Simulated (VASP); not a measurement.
# Si3H3C in VASP: settings compared

Aim: see how the results for Si3H3C move with the level of theory and the settings. Levels: LDA, RPBE, PBE. Tasks: relaxation of the atoms.

Program: VASP 6.6.1. These are calculated values, not measurements. Logs are shortened: lines on timing, memory, paths and dates and some standing lists are left out, and cuts for length are marked.

## Step 1: The slab as given

The cell holds a slab with vacuum, 14 atoms: a = 3.840 Å, b = 3.840 Å, c = 23.635 Å, α = 90.00°, β = 90.00°, γ = 120.00°.

The cell was built by a generator and needn't be a form met in nature.

## Step 2: Relaxation of the atoms, LDA

Contents of INCAR:

```
PREC     = Accurate       # precision mode
ENCUT    = 520            # plane-wave cutoff, eV
EDIFF    = 1E-7           # SCF threshold, eV
ISMEAR   = -1             # smearing method
SIGMA    = 0.05           # smearing width, eV
LREAL    = F              # projectors in reciprocal space
LASPH    = T              # aspherical terms in the spheres
NELM     = 60             # most SCF steps
ALGO     = Fast           # electronic algorithm
ISIF     = 2              # what is computed and relaxed
LWAVE    = F              # write WAVECAR
LCHARG   = F              # write CHGCAR
IBRION   = 2              # ionic algorithm
NSW      = 60             # ionic steps
EDIFFG   = -0.02          # ionic threshold
KPAR     = 4
```

Contents of KPOINTS:

```
Automatic mesh
0
Gamma
  6 6 1
```

Contents of POSCAR:

```
Si3H3C
1.0
    3.8402969300      0.0000000000      0.0000000000
   -1.9201484600      3.3257947000      0.0000000000
    0.0000000000      0.0000000000     23.6350759500
Si C H
6 2 6
Direct
    0.0000000000      0.0000000000      0.3507498800
    0.6666666700      0.3333333300      0.3839165700
    0.6666666700      0.3333333300      0.4834166500
    0.3333333300      0.6666666700      0.5165833500
    0.3333333300      0.6666666700      0.6160834300
    0.0000000000      0.0000000000      0.6492501200
    0.0000000000      0.0000000000      0.7296391200
    0.0000000000      0.0000000000      0.2703608800
    0.3097004200      0.1548502100      0.7461400200
    0.8451497900      0.1548502100      0.7461400200
    0.8451497900      0.6902995800      0.7461400200
    0.1548502100      0.3097004200      0.2538599800
    0.6902995800      0.8451497900      0.2538599800
    0.1548502100      0.8451497900      0.2538599800
```

Potentials or basis: VASP PAW LDA potentials, release 64 (Si, C, H).

Started as:

```
$ cat potpaw_LDA.64/Si/POTCAR potpaw_LDA.64/C/POTCAR potpaw_LDA.64/H/POTCAR > POTCAR
$ mpirun -np 4 vasp_std > vasp.out
```

OUTCAR:

```text
PREC = Accurate
   ENCUT = 520
   EDIFF = 1E-7
   ISMEAR = -1
   LREAL = F
   LASPH = T
   NELM = 60
   ISIF = 2
   IBRION = 2
   NSW = 60
   EDIFFG = -0.02

 ion  position               nearest neighbor table
   1  0.000  0.000  0.351-   8 1.90   2 2.35   2 2.35   2 2.35
   2  0.667  0.333  0.384-   1 2.35   3 2.35   1 2.35   1 2.35
   3  0.667  0.333  0.483-   2 2.35   4 2.35   4 2.35   4 2.35
   4  0.333  0.667  0.517-   5 2.35   3 2.35   3 2.35   3 2.35
   5  0.333  0.667  0.616-   6 2.35   4 2.35   6 2.35   6 2.35
   6  0.000  0.000  0.649-   7 1.90   5 2.35   5 2.35   5 2.35
   7  0.000  0.000  0.730-  10 1.10  11 1.10   9 1.10   6 1.90
   8  0.000  0.000  0.270-  14 1.10  12 1.10  13 1.10   1 1.90
   9  0.310  0.155  0.746-   7 1.10
  10  0.845  0.155  0.746-   7 1.10
  11  0.845  0.690  0.746-   7 1.10
  12  0.155  0.310  0.254-   8 1.10
  13  0.690  0.845  0.254-   8 1.10
  14  0.155  0.845  0.254-   8 1.10

  LATTYP: Found a hexagonal cell.
 ALAT       =     3.8402969300
 C/A-ratio  =     6.1544917960

  Lattice vectors:

 A1 = (   3.8402969300,   0.0000000000,   0.0000000000)
 A2 = (  -1.9201484600,   3.3257947000,   0.0000000000)
 A3 = (   0.0000000000,   0.0000000000,  23.6350759500)

Analysis of symmetry for initial positions (statically):
=====================================================================
 Subroutine PRICEL returns:
 Original cell was already a primitive cell.

 Routine SETGRP: Setting up the symmetry group for a
 hexagonal supercell.

 Subroutine GETGRP returns: Found 12 space group operations
 (whereof 12 operations were pure point group operations)
 out of a pool of 24 trial point group operations.

The static configuration has the point symmetry D_3d.

Analysis of symmetry for dynamics (positions and initial velocities):
=====================================================================
 Subroutine PRICEL returns:
 Original cell was already a primitive cell.

 Routine SETGRP: Setting up the symmetry group for a
 hexagonal supercell.

 Subroutine GETGRP returns: Found 12 space group operations
 (whereof 12 operations were pure point group operations)
 out of a pool of 24 trial point group operations.

The dynamic configuration has the point symmetry D_3d.

 Subroutine INISYM returns: Found 12 space group operations
 (whereof 12 operations are pure point group operations),
 and found     1 'primitive' translations

----------------------------------------------------------------------------------------

                                     Primitive cell

  volume of cell :     301.8681

  direct lattice vectors                    reciprocal lattice vectors
     3.840296930  0.000000000  0.000000000     0.260396531  0.150340007  0.000000000
    -1.920148460  3.325794700  0.000000000     0.000000000  0.300680015  0.000000000
     0.000000000  0.000000000 23.635075950     0.000000000  0.000000000  0.042309997

  length of vectors
     3.840296930  3.840296928 23.635075950     0.300680015  0.300680015  0.042309997

  position of ions in fractional coordinates (direct lattice)
     0.000000000  0.000000000  0.350749880
     0.666666670  0.333333330  0.383916570
     0.666666670  0.333333330  0.483416650
     0.333333330  0.666666670  0.516583350
     0.333333330  0.666666670  0.616083430
     0.000000000  0.000000000  0.649250120
     0.000000000  0.000000000  0.729639120
     0.000000000  0.000000000  0.270360880
     0.309700420  0.154850210  0.746140020
     0.845149790  0.154850210  0.746140020
     0.845149790  0.690299580  0.746140020
     0.154850210  0.309700420  0.253859980
     0.690299580  0.845149790  0.253859980
     0.154850210  0.845149790  0.253859980

  ion indices of the primitive-cell ions
   primitive index   ion index
                 1           1
                 2           2
                 3           3
                 4           4
                 5           5
                 6           6
                 7           7
                 8           8
                 9           9
                10          10
                11          11
                12          12
                13          13
                14          14

----------------------------------------------------------------------------------------

 KPOINTS: Automatic mesh

Automatic generation of k-mesh.
 Grid dimensions read from file:
 generate k-points for:    6    6    1

 Generating k-lattice:

  Cartesian coordinates                     Fractional coordinates (reciprocal lattice)
     0.043399422  0.025056668  0.000000000     0.166666667  0.000000000  0.000000000
     0.000000000  0.050113336  0.000000000     0.000000000  0.166666667  0.000000000
     0.000000000  0.000000000  0.042309997     0.000000000  0.000000000  1.000000000

  Length of vectors
     0.050113336  0.050113336  0.042309997

  Shift w.r.t. Gamma in fractional coordinates (k-lattice)
     0.000000000  0.000000000  0.000000000

 Subroutine IBZKPT returns following result:
 ===========================================

 Found      7 irreducible k-points:

 Following reciprocal coordinates:
            Coordinates               Weight
  0.000000  0.000000  0.000000      1.000000
  0.166667  0.000000  0.000000      6.000000
  0.333333  0.000000  0.000000      6.000000
  0.500000  0.000000  0.000000      3.000000
  0.166667  0.166667  0.000000      6.000000
  0.333333  0.166667  0.000000     12.000000
  0.333333  0.333333  0.000000      2.000000
   k-points           NKPTS =      7   k-points in BZ     NKDIM =      7   number of bands    NBANDS=     27
   number of dos      NEDOS =    301   number of ions     NIONS =     14
   total plane-waves  NPLWV = 162000
   dimension x,y,z NGX =    30 NGY =   30 NGZ =  180
   dimension x,y,z NGXF=    60 NGYF=   60 NGZF=  360
   ions per type =               6   2   6
   NGX,Y,Z   is equivalent  to a cutoff of  12.99, 12.99, 12.66 a.u.
   NGXF,Y,Z  is equivalent  to a cutoff of  25.97, 25.97, 25.32 a.u.
 SYSTEM =  unknown system
   PREC   = accura    normal or accurate (medium, high low for compatibility)
   ISTART =      0    job   : 0-new  1-cont  2-samecut
   ICHARG =      2    charge: 1-file 2-atom 10-const
   ISPIN  =      1    spin polarized calculation?
   LNONCOLLINEAR =      F non collinear calculations
   LSORBIT =      F    spin-orbit coupling
   LASPH  =      T    aspherical Exc in radial PAW
   ENCUT  =  520.0 eV  38.22 Ry    6.18 a.u.   7.14  7.14 43.95*2*pi/ulx,y,z
   NELM   =     60;   NELMIN=  2; NELMDL= -5     # of ELM steps
   EDIFF  = 0.1E-06   stopping-criterion for ELM
   LREAL  =      F    real-space projection
   EDIFFG = -.2E-01   stopping-criterion for IOM
   NSW    =     60    number of steps for IOM
   IBRION =      2    ionic relax: 0-MD 1-quasi-New 2-CG
   NFREE  =      1    steps in history (QN), initial steepest desc. (CG)
   ISIF   =      2    stress and relaxation
   ISYM   =      2    0-nonsym 1-usesym 2-fastsym
   POTIM  = 0.5000    time-step for ionic-motion
   TEBEG  =    0.0;   TEEND  =   0.0 temperature during run
   PSTRESS=    0.0 pullay stress
   NELECT =      38.0000    total number of electrons
   NUPDOWN=      -1.0000    fix difference up-down
   EMIN   =  10.00;   EMAX   =-10.00  energy-range for DOS
   EFERMI =   0.00;   METHOD = LEGACY
   ISMEAR =    -1;   SIGMA  =   0.05  broadening in eV -4-tet -1-fermi 0-gaus
   EFERMI_NEDOS =   21; number of points for ismear=-14 and -15
   IALGO  =     68    algorithm
   IMIX   =      4    mixing-type and parameters
     AMIX     =   0.40;   BMIX     =  1.00
     AMIX_MAG =   1.60;   BMIX_MAG =  1.00
  volume/ion in A,a.u.               =      21.56       145.51
  Fermi-wavevector in a.u.,A,eV,Ry     =   0.820472  1.550467  9.159086  0.673174
  Thomas-Fermi vector in A             =   1.931460
   LORBIT       =      0    0 simple, 1 ext, 2 COOP (PROOUT), +10 PAW based schemes
   GGA     = CA    functional components
   LHFCALC =     F    Hartree Fock is set to
   AEXX    =    0.0000 exact exchange contribution
   IVDW    =     0    specifies the selected vdW correction
   LEPSILON=     F    determine dielectric tensor
   LRPA    =     F    only Hartree local field effects (RPA)
 conjugate gradient relaxation of ions
 non-spin polarized calculation
 RMM-DIIS sequential band-by-band and
  energy-cutoff  :      520.00
  volume of cell :      301.87
 maximum number of plane-waves:      8187
 NGX is ok and might be reduce to    30
   NGX = 15   NGY = 15   NGZ = 87

--------------------------------------- Ionic step        1  -------------------------------------------

 number of electron      38.0000001 magnetization

 Free energy of the ion-electron system (eV)
  ---------------------------------------------------
  ext. energy  EPLUGINS =         0.00000000
  ---------------------------------------------------
  free energy    TOTEN  =       -77.86514326 eV

  energy without entropy =      -77.86512898  energy(sigma->0) =      -77.86513612

------------------------ aborting loop because EDIFF is reached ----------------------------------------

  FORCE on cell =-STRESS in cart. coord.  units (eV):
  Direction    XX          YY          ZZ          XY          YZ          ZX
  --------------------------------------------------------------------------------------
  -------------------------------------------------------------------------------------
  Total       -0.8634601     -0.8634601     -1.8373079     -0.0000000      0.0000000     -0.0000000
  in kB       -4.5828497     -4.5828497     -9.7515864     -0.0000000      0.0000000     -0.0000000
  external PRESSURE =      -6.3057619 kB  Pullay stress =       0.0000000 kB
[... 125 lines left out ...]
  FREE ENERGIE OF THE ION-ELECTRON SYSTEM (eV)
  ---------------------------------------------------
  free  energy   TOTEN  =       -77.8668018631 eV

  energy  without entropy=      -77.8667872612  energy(sigma->0) =      -77.86679456

[... ionic steps 4 to 12 ...]

--------------------------------------- Ionic step       13  -------------------------------------------

 number of electron      37.9999996 magnetization

------------------------ aborting loop because EDIFF is reached ----------------------------------------

  FORCE on cell =-STRESS in cart. coord.  units (eV):
  Direction    XX          YY          ZZ          XY          YZ          ZX
  --------------------------------------------------------------------------------------
  -------------------------------------------------------------------------------------
  Total       -0.6384679     -0.6384679     -0.3296665     -0.0000000      0.0000000     -0.0000000
  in kB       -3.3886943     -3.3886943     -1.7497186     -0.0000000      0.0000000     -0.0000000
  external PRESSURE =      -2.8423690 kB  Pullay stress =       0.0000000 kB
[... 81 lines left out ...]
  energy  without entropy=      -77.8731131417  energy(sigma->0) =      -77.87312223

--------------------------------------- Ionic step       15  -------------------------------------------

 number of electron      37.9999996 magnetization

 Free energy of the ion-electron system (eV)
  ---------------------------------------------------
  ext. energy  EPLUGINS =         0.00000000
  ---------------------------------------------------
  free energy    TOTEN  =       -77.87320386 eV

  energy without entropy =      -77.87318557  energy(sigma->0) =      -77.87319471

 E-fermi :   1.0700     XC(G=0):  -5.7435

 val. band max:        0.6343696386   @ k =   0.0000   0.0000   0.0000
 cond. band min:       1.5271001072   @ k =   0.5000   0.0000   0.0000
 fundamental gap:      0.8927304686
 Fermi energy:         1.0699885762

 k-point     1 :       0.0000    0.0000    0.0000
  band No.  band energies     occupation
      1     -13.0227      2.00000
      2     -13.0196      2.00000
      3     -10.8605      2.00000
      4      -9.9653      2.00000
      5      -9.1164      2.00000
      6      -5.6670      2.00000
[... 240 lines left out ...]
  FREE ENERGIE OF THE ION-ELECTRON SYSTEM (eV)
  ---------------------------------------------------
  free  energy   TOTEN  =       -77.8732038613 eV

  energy  without entropy=      -77.8731855664  energy(sigma->0) =      -77.87319471

 reached required accuracy - stopping structural energy minimisation
```

Run time: 3.3 min. Hardware: 4 MPI ranks of Intel Xeon Platinum 8375C at 2.90GHz (Ice Lake), shared host; peak memory 0.36 GiB.

What came out:

```yaml
Free_energy: -77.8732 eV
Energy_gained_by_relaxing: 0.6 meV/atom
Ionic_steps: 15
Largest_force_after_relaxing: 0.016 eV/Å
Band_gap_on_the_k_mesh: 0.89 eV, indirect (least direct gap 1.49 eV)
```

Forces on the atoms (eV/Å):
```
Si   0.000  0.000  0.007
Si   0.000  0.000  0.012
Si   0.000  0.000 -0.016
Si   0.000  0.000  0.016
Si   0.000  0.000 -0.012
Si   0.000  0.000 -0.007
C    0.000  0.000  0.003
C    0.000  0.000 -0.003
H   -0.002 -0.001  0.000
H    0.002 -0.001  0.000
H    0.000  0.003  0.000
H    0.000 -0.003  0.000
H    0.002  0.001  0.000
H   -0.002  0.001  0.000
```

Step by step:
```tsv
step	energy change (eV)	largest force (eV/Å)	pressure (GPa)
1	0.0000	0.2486	-0.63
2	-0.0001	0.1993	-0.70
3	-0.0017	0.0622	-0.67
4	-0.0025	0.0528	-0.61
5	-0.0029	0.0414	-0.54
6	-0.0035	0.0359	-0.55
7	-0.0040	0.0736	-0.56
8	-0.0044	0.0648	-0.54
9	-0.0054	0.0386	-0.50
10	-0.0063	0.0798	-0.42
11	-0.0070	0.0507	-0.38
12	-0.0076	0.0784	-0.29
13	-0.0079	0.0448	-0.28
14	-0.0080	0.0380	-0.28
15	-0.0081	0.0157	-0.27
```

Final structure:
```
Si C H
1.0
     3.84030    0.00000    0.00000
    -1.92015    3.32579    0.00000
     0.00000    0.00000   23.63508
Si C H
6 2 6
Direct
  0.00000 0.00000 0.35222
  0.66667 0.33333 0.38486
  0.66667 0.33333 0.48374
  0.33333 0.66667 0.51626
  0.33333 0.66667 0.61514
  0.00000 0.00000 0.64778
  0.00000 0.00000 0.72769
  0.00000 0.00000 0.27231
  0.30938 0.15469 0.74447
  0.84531 0.15469 0.74447
  0.84531 0.69062 0.74447
  0.15469 0.30938 0.25553
  0.69062 0.84531 0.25553
  0.15469 0.84531 0.25553
```

Levels at points of the mesh, in eV from the valence-band top:
| k point | band 17 | band 18 | band 19 | band 20 | band 21 | band 22 |
| --- | --- | --- | --- | --- | --- | --- |
| (0.00, 0.00, 0.00) | -0.43 | 0.00 | 0.00 | 1.49 | 1.79 | 2.13 |
| (0.50, 0.00, 0.00) | -1.85 | -1.81 | -1.23 | 0.89 | 1.50 | 1.81 |

## Step 3: Relaxation of the atoms, RPBE

Contents of INCAR:

```
SYSTEM = Si3H3C
PREC     = Accurate       ! precision mode
ENCUT    = 520            ! plane-wave cutoff, eV
EDIFF    = 1E-7           ! SCF threshold, eV
ISMEAR   = -1             ! smearing method
SIGMA    = 0.05           ! smearing width, eV
LREAL    = .FALSE.        ! projectors in reciprocal space
LASPH    = .TRUE.         ! aspherical terms in the spheres
NELM     = 100            ! most SCF steps
ALGO     = Normal         ! electronic algorithm
ISIF     = 2              ! what is computed and relaxed
LWAVE    = .FALSE.        ! write WAVECAR
LCHARG   = .FALSE.        ! write CHGCAR
GGA      = RP             ! functional
IBRION   = 2              ! ionic algorithm
NSW      = 40             ! ionic steps
EDIFFG   = -0.02          ! ionic threshold
KPAR     = 4
```

Contents of KPOINTS:

```
regular mesh
0
G
  6 6 1
  0 0 0
```

POSCAR is that of step 2.

Potentials or basis: VASP PAW PBE potentials, release 64 (Si, C, H).

Started as:

```
$ cat potpaw_PBE.64/Si/POTCAR potpaw_PBE.64/C/POTCAR potpaw_PBE.64/H/POTCAR > POTCAR
$ mpirun -np 4 vasp_std > vasp.out
```

Wall time 5.2 min (4 MPI ranks of Intel Xeon 6975P-C (Granite Rapids), shared host); peak memory 0.45 GiB.

The run converged. Its results:

* Free energy: -70.7070 eV
* Energy gained by relaxing: 2.3 meV/atom
* Ionic steps: 14
* Largest force after relaxing: 0.014 eV/Å
* Band gap on the k mesh: 1.14 eV, indirect (least direct gap 1.74 eV)

Forces in eV/Å, atoms in the order of the input:
```
Si   0.000  0.000  0.007
Si   0.000  0.000 -0.014
Si   0.000  0.000  0.011
Si   0.000  0.000 -0.011
Si   0.000  0.000  0.014
Si   0.000  0.000 -0.007
C    0.000  0.000  0.011
C    0.000  0.000 -0.011
H    0.006  0.004 -0.004
H   -0.006  0.004 -0.004
H    0.000 -0.007 -0.004
H    0.000  0.007  0.004
H   -0.006 -0.004  0.004
H    0.006 -0.004  0.004
```

Step by step:
| step | energy change (eV) | largest force (eV/Å) | pressure (GPa) |
| --- | --- | --- | --- |
| 1 | 0.0000 | 0.3975 | 1.86 |
| 2 | 0.0040 | 0.5757 | 2.29 |
| 3 | -0.0081 | 0.1051 | 2.04 |
| 4 | -0.0109 | 0.0848 | 2.05 |
| 5 | -0.0134 | 0.1009 | 2.05 |
| 6 | -0.0154 | 0.0923 | 1.98 |
| 7 | -0.0167 | 0.1661 | 1.87 |
| 8 | -0.0186 | 0.1561 | 1.83 |
| 9 | -0.0232 | 0.1255 | 1.71 |
| 10 | -0.0267 | 0.1680 | 1.48 |
| 11 | -0.0292 | 0.1343 | 1.39 |
| 12 | -0.0298 | 0.1270 | 1.32 |
| 13 | -0.0319 | 0.0579 | 1.34 |
| 14 | -0.0323 | 0.0139 | 1.35 |

Final structure:
```cif
data_structure
_symmetry_space_group_name_H-M 'P 1'
_symmetry_Int_Tables_number 1
_cell_length_a 3.8403
_cell_length_b 3.8403
_cell_length_c 23.6351
_cell_angle_alpha 90.000
_cell_angle_beta 90.000
_cell_angle_gamma 120.000
_cell_volume 301.87
loop_
_atom_site_label
_atom_site_type_symbol
_atom_site_fract_x
_atom_site_fract_y
_atom_site_fract_z
_atom_site_occupancy
Si1 Si 0.00000 0.00000 0.34830 1
Si2 Si 0.66667 0.33333 0.38259 1
Si3 Si 0.66667 0.33333 0.48289 1
Si4 Si 0.33333 0.66667 0.51711 1
Si5 Si 0.33333 0.66667 0.61741 1
Si6 Si 0.00000 0.00000 0.65170 1
C1 C 0.00000 0.00000 0.73306 1
C2 C 0.00000 0.00000 0.26694 1
H1 H 0.30636 0.15318 0.74997 1
H2 H 0.84682 0.15318 0.74997 1
H3 H 0.84682 0.69364 0.74997 1
H4 H 0.15318 0.30636 0.25003 1
H5 H 0.69364 0.84682 0.25003 1
H6 H 0.15318 0.84682 0.25003 1
```

Levels at points of the mesh, in eV from the valence-band top:
```
           k point  band 15  band 16  band 17  band 18  band 19  band 20  band 21  band 22  band 23  band 24
(0.00, 0.00, 0.00)    -0.85    -0.41    -0.41     0.00     0.00     1.74     2.04     2.23     2.94     3.08
(0.50, 0.00, 0.00)    -2.99    -2.42    -1.95    -1.81    -1.27     1.14     1.67     1.82     2.13     3.04
```

Caveat: the PAW data sets were made with another functional, which shifts forces and pressure a little. Expect the measured gap to be larger: semilocal functionals such as RPBE lack the derivative discontinuity.

(Continued in part 2 of 2.)
